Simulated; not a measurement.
Trial structures of Mg3ZnTe: starts and ends

Level of theory: DFT PBE, scalar-relativistic, plane waves, PAW. All cells share a 420 eV cutoff and Γ-centred k meshes spaced at most about 0.3 Å⁻¹ (about 0.25 or finer for metals, 2π included). No spin polarisation in the final relaxations.

Each guess was relaxed in cell and atoms at zero pressure, within the symmetry of its start. Temperature and zero-point effects are left out. Coordination counts Mg or Zn atoms around Te (for each partner element, those within 1.25 times its shortest distance or 1.15 times the sum of covalent radii, where it is the nearest in units of that sum or under 1.3; the shortest distance is added where it exceeds 1.18 times the sum of covalent radii).

```
guess     made from  start group  V start (Å³/atom)               end group  V end (Å³/atom)  coordination at the end  gap on mesh (eV)  E over the lowest end (meV/atom)
    1   random cell       P6/mmm               21.4                  P6/mmm             36.8                     Te 8                 0                               280
    2   Mn3IrN type        Pm-3m               19.0  Pm-3m (antiperovskite)             33.6                     Te 6                 0                               407
    3   random cell       P4/mmm               23.5                       ?                ?                        ?                 ?                                 ?
    4  RbCuBr3 type        Pm-3m               17.2  Pm-3m (antiperovskite)             25.8         Te 12 from 3.6 Å                 0                                 0
```

Guess 3 as it starts:

```
CELL_PARAMETERS angstrom
4.59351 0.00000 0.00000
0.00000 4.59351 0.00000
0.00000 0.00000 5.57273
ATOMIC_POSITIONS crystal
Mg 0.00000 0.50000 0.00000
Mg 0.50000 0.00000 0.00000
Mg 0.00000 0.00000 0.00000
Zn 0.00000 0.00000 0.50000
Te 0.50000 0.50000 0.00000
```

Problem. Predict the end of this guess and its energy over the lowest end.

Solution. It ends in space group P4/mmm (No. 123), with a = 5.887 Å, c = 5.291 Å, 36.7 Å³/atom and no gap. It lies 267 meV/atom over the lowest end, above guess 4 and below guess 1. Counting Mg or Zn atoms around Te, this end has Te 4 and the lowest (guess 4) has Te 12 from 3.6 Å.

```
Mg Zn Te
1.0
     5.88655    0.00000    0.00000
     0.00000    5.88655    0.00000
     0.00000    0.00000    5.29076
Mg Zn Te
3 1 1
Direct
  0.00000 0.50000 0.00000
  0.50000 0.00000 0.00000
  0.00000 0.00000 0.00000
  0.00000 0.00000 0.50000
  0.50000 0.50000 0.00000
```

The zero of energy is the elements' standard structures at the same level; no fitted shifts are applied.

Problem. Is the lowest end bound against the elements?

Solution. Too close to call: its formation energy is +0.03 eV/atom. The formation energy is too near zero to say whether this cell lies below the elements.

The k mesh leaves some 4 meV/atom of noise in the energy of each metallic cell. These runs have no spin–orbit coupling, which can matter for Te. The reference form of Te is held partly by dispersion forces, which this level lacks. Cells relaxed within their symmetry can be saddle points. A lower structure may well exist outside this small set. Some types were kept out of the candidates beforehand, so the set may lack a known form.

Timing: 4 of the runs behind this (PBE cell relaxation; inputs of 5 atoms) took 29 to 54 s of wall time each, on one thread of Arm Neoverse V2. Launch command: `dft run input.yaml --threads 1 --pin off --max-ram 2560MiB --backend cpu --events-out ev --progress --plain --runs-dir out`. The hosts were shared with other jobs. The program was a development build.
